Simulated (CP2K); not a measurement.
Wanted: the native input for a CP2K 2026.2 run.

- Task: single point
- Functional: LDA
- Potentials or basis: GTH_POTENTIALS Cu GTH-PADE-q11, O GTH-PADE-q6; DZVP-MOLOPT-SR-GTH basis
- Density cutoff: 8163 eV
- k mesh: 6 × 6 × 5
- Occupations: fermi-dirac, width 0.05 eV
- Spin: no spin polarisation
- SCF solver: diagonalisation with k points
- Quickstep method: GPW
- EPS_DEFAULT: 1.0E-10
- EPS_SCF: 1.0E-6
- MAX_SCF: 100
- SCF_GUESS: ATOMIC
- k points reduced by the point group: yes
- Mesh centred on Gamma: yes
- CHOLESKY: OFF
- EPS_EIGVAL: 1.0E-7
- MIXING METHOD: BROYDEN_MIXING
- MIXING ALPHA: 0.4
- NBUFFER: 8
- NGRIDS: 4
- Basis sets: Cu DZVP-MOLOPT-SR-GTH-q11, O DZVP-MOLOPT-SR-GTH-q6
- Potentials: Cu GTH-PADE-q11 of GTH_POTENTIALS, O GTH-PADE-q6 of GTH_POTENTIALS
- ADDED_MOS: [20]
- MPI ranks: 2
- REL_CUTOFF (Ry): 60 Ry
- MIXING BETA (1/bohr): 1.5 1/bohr
- CUTOFF of the grids: 600 Ry

CuO:

```
Cu O
1.0
     3.17550    0.00000    0.00000
     0.00000    3.17550    0.00000
     0.00000    0.00000    4.64953
Cu O
2 2
Cartesian
  0.0000 0.0000 0.0000
  1.5877 1.5877 0.0000
  1.5877 0.0000 1.2414
  0.0000 1.5877 3.4081
```

The cell was built by a generator and needn't be a form met in nature.

The input as run:

cuo_scf.inp

```
&GLOBAL
  PROJECT cuo_scf
  RUN_TYPE ENERGY_FORCE
  PRINT_LEVEL LOW
&END GLOBAL
&FORCE_EVAL
  METHOD QS
  STRESS_TENSOR ANALYTICAL
  &DFT
    BASIS_SET_FILE_NAME BASIS_MOLOPT
    POTENTIAL_FILE_NAME GTH_POTENTIALS
    &MGRID
      CUTOFF 600
      REL_CUTOFF 60
      NGRIDS 4
    &END MGRID
    &QS
      METHOD GPW
      EPS_DEFAULT 1.0E-10
    &END QS
    &KPOINTS
      SCHEME MONKHORST-PACK 6 6 5
      GAMMA_CENTERED T
      SYMMETRY T
      SYMMETRY_BACKEND SPGLIB
    &END KPOINTS
    &SCF
      SCF_GUESS ATOMIC
      EPS_SCF 1.0E-6
      MAX_SCF 100
      ADDED_MOS 20
      CHOLESKY OFF
      EPS_EIGVAL 1.0E-7
      &DIAGONALIZATION ON
        ALGORITHM STANDARD
      &END DIAGONALIZATION
      &MIXING ON
        METHOD BROYDEN_MIXING
        ALPHA 0.4
        BETA 1.5
        NBUFFER 8
      &END MIXING
      &SMEAR ON
        METHOD FERMI_DIRAC
        ELECTRONIC_TEMPERATURE [K] 580.226
      &END SMEAR
    &END SCF
    &XC
      &XC_FUNCTIONAL
        &LDA_X
        &END LDA_X
        &LDA_C_PW
        &END LDA_C_PW
      &END XC_FUNCTIONAL
    &END XC
    &PRINT
      &KPOINTS ON
      &END KPOINTS
      &MULLIKEN ON
      &END MULLIKEN
      &MO ON
        ENERGIES T
        OCCUPATION_NUMBERS T
        &EACH
          QS_SCF 0
        &END EACH
        ADD_LAST NUMERIC
      &END MO
    &END PRINT
  &END DFT
  &SUBSYS
    &CELL
      A 3.1754955000 0.0000000000 0.0000000000
      B 0.0000000000 3.1754955000 0.0000000000
      C 0.0000000000 0.0000000000 4.6495318700
      PERIODIC XYZ
    &END CELL
    &COORD
      Cu  0.0000000000 0.0000000000 0.0000000000
      Cu  1.5877477500 1.5877477500 0.0000000000
      O   1.5877477500 0.0000000000 1.2414250093
      O   0.0000000000 1.5877477500 3.4081068607
    &END COORD
    &KIND Cu
      BASIS_SET DZVP-MOLOPT-SR-GTH-q11
      POTENTIAL GTH-PADE-q11
    &END KIND
    &KIND O
      BASIS_SET DZVP-MOLOPT-SR-GTH-q6
      POTENTIAL GTH-PADE-q6
    &END KIND
    &PRINT
      &ATOMIC_COORDINATES ON
      &END ATOMIC_COORDINATES
      &CELL ON
      &END CELL
    &END PRINT
  &END SUBSYS
  &PRINT
    &FORCES ON
    &END FORCES
    &STRESS_TENSOR ON
    &END STRESS_TENSOR
  &END PRINT
&END FORCE_EVAL
```

Potentials or basis: GTH_POTENTIALS Cu GTH-PADE-q11, O GTH-PADE-q6; DZVP-MOLOPT-SR-GTH basis.

Command:

```console
$ OMP_NUM_THREADS=1 mpirun -n 2 cp2k.psmp -i cuo_scf.inp -o cuo_scf.out
```

It gave:

- Pressure: 7.6 GPa
- Largest force: 1.365 eV/Å
- Band gap on the k mesh: none (metal or under the smearing width)
- Mulliken charges: Cu +0.24; O -0.24 e

Caveat: Mulliken charges move with the basis; the basis of atomic orbitals isn't converged, which shifts pressures, moduli and gaps; the run has no spin polarisation; semilocal functionals often make such compounds metallic where correlation or magnetic order opens a gap, which also shifts bond lengths; forces of over 1 eV/Å show positions far from the minimum, so gaps and moduli don't describe the material at rest.

Wall time 39 s on 2 MPI ranks on Arm Neoverse V1 (shared host).
